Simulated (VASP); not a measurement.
The system is BaHRh.

```xyz
3
Lattice="3.7664 0.0000 0.0000 0.0000 3.7664 0.0000 0.0000 0.0000 3.8438" Properties=species:S:1:pos:R:3 pbc="T T T"
Ba    0.0927    0.0708    0.0098
H     1.8717    1.8848   -0.0089
Rh    1.9501    1.8389    1.8939
```

The cell was built by a generator and needn't be a form met in nature.

The cell isn't the ideal one: atoms moved at random, drawn with an rms of 0.1 Å.

* Program: VASP 6.6.1
* Task: relaxation of the atoms
* Functional: r2SCAN
* Potentials or basis: VASP PAW PBE potentials, release 64 (Ba_sv, H, Rh_pv)
* Cutoff: 520 eV
* k mesh: 5 × 5 × 5
* Occupations: gaussian, width 0.05 eV
* Spin: no spin polarisation

At the start: pressure 3.0 GPa; volume 18.18 Å³/atom.

Where does the relaxation end?

Over 8 steps the energy falls by 13.1 meV/atom; space group P4/mmm (No. 123, to 0.05 Å).

The path:
| step | energy change (eV) | largest force (eV/Å) | pressure (GPa) |
| --- | --- | --- | --- |
| 1 | 0.0000 | 0.4951 | 2.96 |
| 2 | -0.0065 | 0.4479 | 2.92 |
| 3 | -0.0389 | 0.0473 | 2.73 |
| 4 | -0.0390 | 0.0421 | 2.73 |
| 5 | -0.0391 | 0.0354 | 2.73 |
| 6 | -0.0393 | 0.0272 | 2.73 |
| 7 | -0.0394 | 0.0110 | 2.73 |
| 8 | -0.0394 | 0.0036 | 2.73 |

Final structure:
```cif
data_structure
_symmetry_space_group_name_H-M 'P 1'
_symmetry_Int_Tables_number 1
_cell_length_a 3.7664
_cell_length_b 3.7664
_cell_length_c 3.8438
_cell_angle_alpha 90.000
_cell_angle_beta 90.000
_cell_angle_gamma 90.000
_cell_volume 54.53
loop_
_atom_site_label
_atom_site_type_symbol
_atom_site_fract_x
_atom_site_fract_y
_atom_site_fract_z
_atom_site_occupancy
Ba1 Ba 0.01307 0.00246 0.99829 1
H1 H 0.51326 0.50245 0.99690 1
Rh1 Rh 0.51300 0.50254 0.49775 1
```

Caveat: the PAW data sets were made with another functional, which shifts forces and pressure a little.

Time and hardware: the r2SCAN relaxation behind this (3 atoms in its input) needed 12 min on one MPI rank of Intel Xeon 6975P-C (Granite Rapids). The host was shared, so the time is rough.
